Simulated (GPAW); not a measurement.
The system is EuO.

```
CELL_PARAMETERS angstrom
3.07984 0.00000 0.00000
0.00000 3.07984 0.00000
0.00000 0.00000 3.07984
ATOMIC_POSITIONS crystal
Eu 0.00000 0.00000 0.00000
O 0.50000 0.50000 0.50000
```

Measurements of this composition are mostly on another form, of space group No. 225.

Base run:

```yaml
Program: GPAW 26.7.0
Functional: r2SCAN
Potentials_or_basis: GPAW PAW data sets (gpaw-data 1.2.1)
Cutoff: 800 eV
Basis: pw
k_mesh: 6 × 6 × 6
Occupations: gaussian, width 0.05 eV
Spin: collinear spin, zero start
Starting_moments: "[0.0, 0.0] μB"
Hubbard_terms: Eu f U = 5 eV
```

Its results: band gap on the k mesh none (metal or under the smearing width); pressure -9.3 GPa; net moment 0.00 μB per cell.

Q: The run is repeated on the same cell with these changes: spin from collinear spin, zero start to collinear spin, ferromagnetic start; moments at the start from [0.0, 0.0] to [7.0, 0.0]. What comes out?

A: Band gap on the k mesh 0.49 eV, indirect (least direct gap 0.59 eV); pressure 3.4 GPa; net moment 7.00 μB per cell; site moments Eu +6.81; O -0.06 μB.

Caveats: one-centre terms of the f shell are cut off; the PAW data sets were made with another functional, which shifts forces and pressure a little; spin-orbit coupling is left out, which moves the levels of the heavy elements; the run has no moments, though such compounds are often magnetic (some runs); a magnetic state may lie lower (some runs); a cell with one magnetic atom can't hold antiferromagnetic order, which such compounds often take (some runs).

A k mesh can miss the band edges.

Cost: of two timed runs behind this (r2SCAN+U single point; inputs of 2 atoms), the shorter took 2.4 min of wall time and the longer 5 min, on one thread of Intel Xeon Platinum 8259CL (Skylake/Cascade Lake). The hosts were shared, so the times are rough.
